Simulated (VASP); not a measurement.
# KBr: GW band gap, scheme by scheme

KBr, Pm-3m (no. 221), 2 atoms in the cell. PBE, GW; PAW potentials Br_GW, K_sv_GW (PBE set).

| GW scheme | Iterations | Frequency points | Quasiparticle gap on the mesh (eV) | Gap of the starting point on the mesh (eV) | Quasiparticle gap at the zone centre (eV) | Starting gap at the zone centre (eV) | Correction of the gap between the band edges on the mesh (eV) | Time (s) |
|---|---|---|---|---|---|---|---|---|
| evGW0 low-scaling | 4 | 12 | 6.60 | 3.85 | 6.90 | 4.11 | 2.75 | 1596 |
| evGW0 | 4 | 48 | 6.67 | 3.85 | 6.97 | 4.11 | 2.82 | 415 |
| QSGW0 | 4 | 48 | 6.69 | 3.85 | 6.99 | 4.11 | 2.84 | 693 |
| COHSEX | 6 | 1 | 8.38 | 3.85 | 8.68 | 4.11 | 4.52 | 657 |

Limits: this is another structure than the stable one of the compound; the gaps are those between levels on the mesh, so a band edge that lies off it isn't seen; row 4: static COHSEX leaves out the dynamics of the screening and gives gaps that are too wide; row 4: the gap still moves in the last iteration.

## Input of the first row

INCAR.step1:
```
SYSTEM = KBr
  PREC = Accurate
  ENCUT = 300
  ISMEAR = 0
  SIGMA = 0.05
  LASPH = .True.
  LREAL = .False.
  GGA = PE
  ALGO = Normal
  EDIFF = 1E-8
  NELM = 150
  LWAVE = .True.
  LCHARG = .False.
  KPAR = 4
```

INCAR.step2, as INCAR.step1 but for:
```
- ALGO = Normal
- NELM = 150
+ ALGO = Exact
+ NELM = 1
+ ISTART = 1
+ NBANDS = 228
+ LOPTICS = .True.
```

INCAR.step3:
```
SYSTEM = KBr
  PREC = Accurate
  ENCUT = 300
  ISMEAR = 0
  SIGMA = 0.05
  LASPH = .True.
  LREAL = .False.
  GGA = PE
  ALGO = EVGW0R
  NBANDS = 228
  NBANDSGW = 18
  ENCUTGW = 130
  NOMEGA = 12
  PRECFOCK = Fast
  ISTART = 1
  LWAVE = .False.
  LCHARG = .False.
  NELMGW = 4
  MAXMEM = 1800
  LFOCKSTD = .True.
```

KPOINTS:
```
k-points
0
Gamma
  4 4 4
```

POSCAR:
```
KBr
1.0
    4.0434990000      0.0000000000      0.0000000000
    0.0000000000      4.0434990000      0.0000000000
    0.0000000000      0.0000000000      4.0434990000
Br K
1 1
Direct
    0.5000000000      0.5000000000      0.5000000000
    0.0000000000      0.0000000000      0.0000000000
```

Commands (each step's output is kept before the next begins):
```
cat potpaw_PBE.64/Br_GW/POTCAR potpaw_PBE.64/K_sv_GW/POTCAR > POTCAR
cp INCAR.step1 INCAR
mpirun -np 4 vasp_std > vasp.out
cp INCAR.step2 INCAR
mpirun -np 4 vasp_std > vasp.out
cp INCAR.step3 INCAR
mpirun -np 4 vasp_std > vasp.out
```

Changes of the last row against the first:
```
(step 3)
- ALGO = EVGW0R
- NOMEGA = 12
- NELMGW = 4
- MAXMEM = 1800
- LFOCKSTD = True
+ ALGO = QPGW
+ NOMEGA = 1
+ NELMGW = 6
+ LOPTICS = True
+ LPEAD = True
+ KPAR = 4
```

VASP 6.6.1 took 1596 s on 4 cores (AMD EPYC 9R14 (Zen 4)), a shared host.
